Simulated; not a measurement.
# What internal relaxation does to the elastic constants of Ga2SbAs

The calculation used an electronic-structure code, DFT PBEsol, scalar-relativistic, plane waves, PAW. Cutoff 420 eV, 12×12×6 k-points (Γ-centred), Fermi-Dirac smearing of 0.15 eV. No spin polarisation.

Equilibrium structure at this level:
```
Ga Sb As
1.0
     4.15117    0.00000    0.00000
    -2.07558    3.59502    0.00000
     0.00000    0.00000    6.85458
Ga Sb As
2 1 1
Direct
  0.00000 0.00000 0.48580
  0.66667 0.33333 0.01612
  0.00000 0.00000 0.87289
  0.66667 0.33333 0.37499
```

The cell was built by swapping an element in a database structure (itself possibly hypothetical) and relaxing; it need not be the stable form of this composition. In a metal, frequencies and elastic constants depend on the k mesh and the smearing, soft modes and shear constants most. Spin–orbit coupling is left out, which matters for heavy elements. A semilocal functional can close a gap that the real compound has.

Clamped-ion constants (GPa, Voigt order; atoms follow the strain homogeneously):
C11 = 130.5, C12 = 28.2, C13 = 14.3, C14 = 6.1, C22 = 130.5, C23 = 14.3, C24 = -6.1, C33 = 151.1, C44 = 36.6, C55 = 36.6, C56 = 6.1, C66 = 51.1 GPa; the others vanish.

Q: What are the constants once the atoms relax in each strained cell?

A:
C11 = 104.4, C12 = 38.4, C13 = 26.9, C22 = 104.4, C23 = 26.9, C33 = 127.3, C44 = 27.8, C55 = 27.8, C66 = 33.0 GPa; the others vanish.
The Voigt shear modulus goes from 48.5 to 34.0 GPa and the Voigt bulk modulus from 58.4 to 57.9 GPa. Relaxation subtracts ΛᵀK⁻¹Λ/V, with Λ the forces that a strain puts on the atoms and K the zone-centre force constants. At a stable cell this can only lower the diagonal constants, and it acts only for strains that share their symmetry with an optical mode; elsewhere, and where the coupling is weak, the constants hardly move.

Cost: 2 runs of about 47 core-minutes in all, on Oxide Virtual Turin-like Processor (Zen 5), Arm Neoverse V2 (shared hosts).